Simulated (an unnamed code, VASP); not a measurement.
# WS2: VASP beside the unnamed code

One calculation is typed for both programs; each brings its own data sets. How far apart do they land? The structure shown is the end of the unnamed-code relaxation below.

Calculated with the unnamed code; plane waves, with VASP 6.6.1 beside it; PBE with D3(BJ).

## Step 1: Set-up

The cell holds 15 atoms: 5 W and 10 S. Cell: a = 3.155 Å, b = 3.155 Å, c = 42.788 Å, α = 90.0°, β = 90.0°, γ = 120.0°. Vacuum lies along c.

## Step 2: unnamed code: relaxation, PBE with D3(BJ)

The unnamed code runs on its PAW soft_1 files.

This run makes the geometry at which the two programs are then compared.

input.yaml

```yaml
crystal:
  lattice:
    - [3.1532, 0.0, 0.0]
    - [-1.5766, 2.7307513, 0.0]
    - [0.0, 0.0, 42.788365]
  atoms:
    - { symbol: W, position: [0.66666667, 0.33333333, 0.21200115] }
    - { symbol: W, position: [0.33333333, 0.66666667, 0.35600057] }
    - { symbol: W, position: [0.66666667, 0.33333333, 0.5] }
    - { symbol: W, position: [0.33333333, 0.66666667, 0.64399943] }
    - { symbol: W, position: [0.66666667, 0.33333333, 0.78799885] }
    - { symbol: S, position: [0.33333333, 0.66666667, 0.17528129] }
    - { symbol: S, position: [0.33333333, 0.66666667, 0.248721] }
    - { symbol: S, position: [0.33333333, 0.66666667, 0.46328015] }
    - { symbol: S, position: [0.66666667, 0.33333333, 0.31928072] }
    - { symbol: S, position: [0.33333333, 0.66666667, 0.53671985] }
    - { symbol: S, position: [0.66666667, 0.33333333, 0.39272043] }
    - { symbol: S, position: [0.33333333, 0.66666667, 0.751279] }
    - { symbol: S, position: [0.66666667, 0.33333333, 0.60727957] }
    - { symbol: S, position: [0.33333333, 0.66666667, 0.82471871] }
    - { symbol: S, position: [0.66666667, 0.33333333, 0.68071928] }
kpoints:
  mp_grid: { grid: [12, 12, 1] }
scf:
  occupations: { method: fermi_dirac, width: 0.02 }
hamiltonian:
  xc: pbe
  pseudopotentials: { kind: paw, paw: { folder: soft_1 } }
  dispersion: d3bj
basis:
  ecutwfc: 600
output:
  forces: true
  stress: true
  write_density: true
  write_potential: true
  elf: true
  volumetric_format: npy
relax:
  f_tol: 0.005
  max_steps: 70
  cell: { stress_tol: 0.02, p_target: 0, fix: [c, alpha, beta, gamma] }
```

Command:

```bash
> dft run input.yaml --threads 4 --pin off --max-ram 10240MiB --backend cpu --events-out ev --progress --plain --runs-dir out
```

Numbers of over 12 decimals in the logs are rounded to 6 here.

Output:

```text
Warning: crystal.symmetry: narrowed to the stabiliser of the fixed cell quantities (relax.cell.fix) — unitary ops 12 → 4. The narrowing is safe, since a smaller group never makes results wrong: the run goes on under it, on as many k-points as the starting group would need, or more. Excluded: 8 operations that would move a fixed cell quantity at a test strain (relax.cell.fix fixes c, alpha, beta, gamma). The cell can leave their symmetry as it relaxes.
Engine: dft, x86_64-unknown-linux-gnu
Pseudopotentials: kind: paw
Pseudopotential: W, paw, valence charge 14, recommended cutoff 420 eV (normal), soft_1/W.paw
Pseudopotential: S, paw, valence charge 6, recommended cutoff 420 eV (normal), soft_1/S.paw
Functional definition: PBE
  parameter kappa = 0.804
  parameter beta = 0.066725
  exchange = pbe_x(kappa = kappa, mu = beta*pi^2/3)
  correlation = pbe_c(beta = beta)
Crystal: 15 atoms, lattice volume = 368.434 Å³
Basis set: ecut = 600 eV, 12375 PW (Γ), exchange–correlation on 54×54×720 points (8 copies of the dense FFT grid, shifted against one another)
Bands: 80, of which v1, the nominal top of the filled ones, is band 65 counted from 1 (64 counted from 0)
Symmetry: 4 space group operations
k-points: 43 of 144 (time reversal used)
Non-local potential: W, projectors of the file, l = 0: 3, l = 1: 2, l = 2: 2, l = 3: 1
Non-local potential: S, projectors of the file, l = 0: 2, l = 1: 2, l = 2: 1
PAW form: soft (Blöchl's): semilocal exchange-correlation on the pseudo side does not see the compensation charge
PAW one-centre angular grid: W, 590 points (default); XC on 64 Gauss nodes
PAW one-centre angular grid: S, 110 points (default); XC on 64 Gauss nodes
Initial density: superposition of atomic densities (neutral atoms: chi_scale 0, normalization atom)
Initial wavefunctions: pseudopotential atomic-orbital guess
Functional: x = pbe(κ = 0.804, μ = 0.219515), c = pbe(β = 0.066725)
SCF iter   1: F=—  HF=-60970.480984 eV  |F-HF|=—  |Δ(HF+E_count)|=         —  Δρ=4.01e-2  dr2=6.60e0  ethr=3.10e-3  ⟨swp⟩=8.7  Hψ=17799  notcnv=0
preconditioner: auto → Resta (q_TF=auto, 2.293 Å⁻¹)  ε∞=5.4  [insulator: Δε(μ)=1.053 eV  Ē_g=8.779 eV  σ=0.020 eV  W_gap=1.00  n_scr=30 (ndim 8)  ℏωp=18.4 eV  f_vac=0.277  D(μ)=0.00/eV (n_scr^D=0)  ε∞_Penn≈5.4  vacuum switching on, ρ_ref=5.6e-3 e/Å³]
SCF iter   2: F=—  HF=-60968.875027 eV  |F-HF|=—  |Δ(HF+E_count)|=    1.61e0  Δρ=1.83e-2  dr2=1.83e0  ethr=3.10e-3  ⟨swp⟩=2.8  Hψ=5893  notcnv=0  defer=362
SCF iter   3: F=—  HF=-60968.521150 eV  |F-HF|=—  |Δ(HF+E_count)|=   3.54e-1  Δρ=8.78e-3  dr2=3.19e-1  ethr=1.41e-3  ⟨swp⟩=2.7  Hψ=5001  notcnv=0  defer=362
SCF iter   4: F=—  HF=-60968.467954 eV  |F-HF|=—  |Δ(HF+E_count)|=   5.32e-2  Δρ=2.11e-3  dr2=2.58e-2  ethr=2.45e-4  ⟨swp⟩=3.3  Hψ=6786  notcnv=0  defer=362
SCF iter   5: F=—  HF=-60968.471122 eV  |F-HF|=—  |Δ(HF+E_count)|=   3.17e-3  Δρ=4.87e-4  dr2=1.77e-3  ethr=1.99e-5  ⟨swp⟩=2.8  Hψ=5730  notcnv=0  defer=356
SCF iter   6: F=—  HF=-60968.472187 eV  |F-HF|=—  |Δ(HF+E_count)|=   1.07e-3  Δρ=2.84e-4  dr2=2.36e-3  ethr=1.36e-6  ⟨swp⟩=2.8  Hψ=5590  notcnv=0  defer=346
SCF iter   7: F=—  HF=-60968.472081 eV  |F-HF|=—  |Δ(HF+E_count)|=   1.06e-4  Δρ=7.49e-5  dr2=4.62e-5  ethr=1.36e-6  ⟨swp⟩=2.0  Hψ=4285  notcnv=0  defer=346
SCF iter   8: F=—  HF=-60968.472166 eV  |F-HF|=—  |Δ(HF+E_count)|=   8.47e-5  Δρ=2.01e-5  dr2=3.70e-6  ethr=3.55e-8  ⟨swp⟩=2.7  Hψ=5548  notcnv=0  defer=346
SCF iter   9: F=—  HF=-60968.472166 eV  |F-HF|=—  |Δ(HF+E_count)|=   7.18e-7  Δρ=1.70e-5  dr2=3.10e-6  ethr=2.84e-9  ⟨swp⟩=2.5  Hψ=5532  notcnv=0  defer=346
SCF iter  10: F=-60968.472166 eV  HF=-60968.472166 eV  |F-HF|=1.04e-8  |Δ(HF+E_count)|=   4.09e-7  Δρ=3.13e-6  dr2=8.58e-8  ethr=7.69e-11  ⟨swp⟩=10.7  Hψ=29597  notcnv=0
SCF 1 converged in 10 iterations: F = -60968.472166 eV  dr2 = 8.58e-8
  greatest PAW one-centre occupation: 0.999 electrons in one spin orbital (limit 2), on the W atom at site 4 (counted from 0), in its partial waves of l = 0
relax step   1: F+E_penalty+E_count = -60968.47216587 eV  Δ(F+E_penalty+E_count) = +0.000e0 eV  max|allowed force component| = 1.350e-1 eV/Å  Δτ_max = 0.0000 Å  P = +0.358 GPa  Ω = 368.434 Å³  fix = [c, alpha, beta, gamma]  reactions: c +0.337 GPa; gamma +0.000 GPa/rad  (10 SCF iters, dr2 threshold 1.00e-7 eV, accepted)
Crystal: 15 atoms, lattice volume = 367.679 Å³
Basis set: ecut = 600 eV, 12351 PW (Γ), exchange–correlation on 54×54×720 points (8 copies of the dense FFT grid, shifted against one another)
Initial density: handed on by an earlier stage of this run
Initial wavefunctions: those handed on with the density
iter 1 solved again at ethr=1.71e-4 eV; its pass at ethr=3.10e-3 eV (dr2=2.22e-1 eV) is discarded
SCF iter   1: F=—  HF=-60968.504227 eV  |F-HF|=—  |Δ(HF+E_count)|=         —  Δρ=8.97e-3  dr2=2.33e-1  ethr=1.71e-4  ⟨swp⟩=3.0  Hψ=18098  notcnv=0
[...]
WARN: The output density's exchange-correlation potential varies sharply where the density is thin. Do not read a vacuum level from v_tot or v_xc, or from such a field of the output density. On a cell that repeats whose density bears no net charge and no dipole along the vacuum's axis use v_es (v_loc + v_h of the components); under efield.dipole_correction with no amplitude use v_es + v_field, which holds any externa [...]
SCF converged after 7 iterations
Free energy (F): -60968.483655 eV
Harris-Foulkes:  -60968.483655 eV  (|F-HF|=1.72e-9)
Internal energy: -60968.483655 eV  (E = F + TS)
E sigma→0 (E₀):  -60968.483655 eV
Fermi energy:    7.490182 eV
--- Per-component energies (eV) ---
  E_band       = -1544.521909
  E_kinetic    = 3175.015240
  E_local      = -120519.003935  (includes V_loc(G=0)·N_el)
  E_nonlocal   = 219.347336
  E_hartree    = 59238.011282
  E_xc         = -2231.384367
  E_vxc        = -1989.474358  (∫ρ·V_xc dr)
  E_paw        = -48973.599348  (= ΣΔE_a)
  E_vpaw       = -906.429288  (= ΣTr[D̂ρ^β])
  E_aug_tail   = 0.000157  (compensation charges beyond the density's cutoff)
  E_ewald      = 48129.261072
  E_disp       = -6.131092  (pairwise vdW)
  E_smearing   = -0.000000  (= −TS)
  E_closure    = -0.000000  (closes the sum)
  Σ components = -60968.483655   (vs F -60968.483655, Δ=0.00e0)
--- Forces (eV/Å), atoms counted from 1 ---
  atom   1  W     -0.00000003     0.00000002    -0.00322946
  atom   2  W      0.00000004    -0.00000002    -0.00044777
  atom   3  W     -0.00000006     0.00000004     0.00000000
  atom   4  W      0.00000004    -0.00000002     0.00044777
  atom   5  W     -0.00000003     0.00000002     0.00322946
  atom   6  S      0.00000004    -0.00000002     0.00165155
  atom   7  S      0.00000000    -0.00000000     0.00157050
  atom   8  S      0.00000003    -0.00000002     0.00051009
  atom   9  S     -0.00000003     0.00000002     0.00031774
  atom  10  S      0.00000003    -0.00000002    -0.00051009
  atom  11  S     -0.00000003     0.00000001     0.00017428
  atom  12  S      0.00000000    -0.00000000    -0.00157050
  atom  13  S     -0.00000003     0.00000001    -0.00017428
  atom  14  S      0.00000004    -0.00000002    -0.00165155
  atom  15  S     -0.00000003     0.00000002    -0.00031774
  max |Σ_I F_I| component: 1.61e-9 eV/Å
--- Stress (GPa, compression-positive) ---
       -0.002135       0.000000      -0.000000
        0.000000      -0.002135      -0.000000
       -0.000000      -0.000000      -0.016599
  P = ⅓ Tr σ = -0.0070 GPa (-0.070 kbar)
--- Band table (eV; the first three rows and the last of 43) ---
  k-point 0: bands = [... 61 lower, 6.3004, 6.6402, 6.8755, 7.0111, 9.2912, 9.2912, 9.2921, 9.2921, ... 11 higher]
  k-point 1: bands = [... 61 lower, 6.2485, 6.5152, 6.6869, 6.7788, 9.1789, 9.1849, 9.2039, 9.2071, ... 11 higher]
  k-point 2: bands = [... 61 lower, 5.9670, 6.0804, 6.1342, 6.1528, 8.5989, 8.6858, 8.8247, 8.9785, ... 11 higher]
  k-point 42: bands = [... 61 lower, 5.3520, 5.4121, 5.4574, 5.4822, 9.3237, 9.3349, 9.3499, 9.3637, ... 11 higher]
--- Relaxed structure (7 steps of the walk, 7 accepted, 1 SCFs on fresh bases) ---
  F+E_penalty+E_count = -60968.48365488 eV   max|allowed force component| = 3.229e-3 eV/Å   (the final SCF, on the basis selected at the relaxed cell)
  cell:  # Å, volume = 368.9111 Å³
    - [3.155242, 0, 0.0]
    - [-1.577621, 2.732520, 0.0]
    - [0.0, 0.0, 42.788365]
  atoms:
    - { symbol: W, position: [0.666667, 0.333333, 0.216022] }
    - { symbol: W, position: [0.333333, 0.666667, 0.358084] }
    - { symbol: W, position: [0.666667, 0.333333, 0.5] }
    - { symbol: W, position: [0.333333, 0.666667, 0.641916] }
    - { symbol: W, position: [0.666667, 0.333333, 0.783978] }
    - { symbol: S, position: [0.333333, 0.666667, 0.179164] }
    - { symbol: S, position: [0.333333, 0.666667, 0.252832] }
    - { symbol: S, position: [0.333333, 0.666667, 0.463205] }
    - { symbol: S, position: [0.666667, 0.333333, 0.321288] }
    - { symbol: S, position: [0.333333, 0.666667, 0.536795] }
    - { symbol: S, position: [0.666667, 0.333333, 0.394879] }
    - { symbol: S, position: [0.333333, 0.666667, 0.747168] }
    - { symbol: S, position: [0.666667, 0.333333, 0.605121] }
    - { symbol: S, position: [0.333333, 0.666667, 0.820836] }
    - { symbol: S, position: [0.666667, 0.333333, 0.678712] }
```

Together with a second run for the bands and any earlier pass of the relaxation (not shown), it took 4.2 min on 4 threads of Intel Xeon Platinum 8559C (Emerald Rapids), shared host.

The column dr2 measures how far the density is from self-consistency, as an energy; F and HF (Harris–Foulkes) agree once it is small.

(Part 1 of 2 ends here.)

[Lines on the potential files, build, host, timing and source positions are cut from VASP's logs without a mark.]

[Logs are printed without paths, hosts, clocks, repeated set-up lines and the standing remarks that a program may print on its own settings, such as how far it seeks lower states.]

[Hosts, paths, dates, database ids (printed as entryN), source tags and the programs' standing remarks are cut or masked in the printed files.]

[VASP runs that did not converge can be left out without a line of their own.]
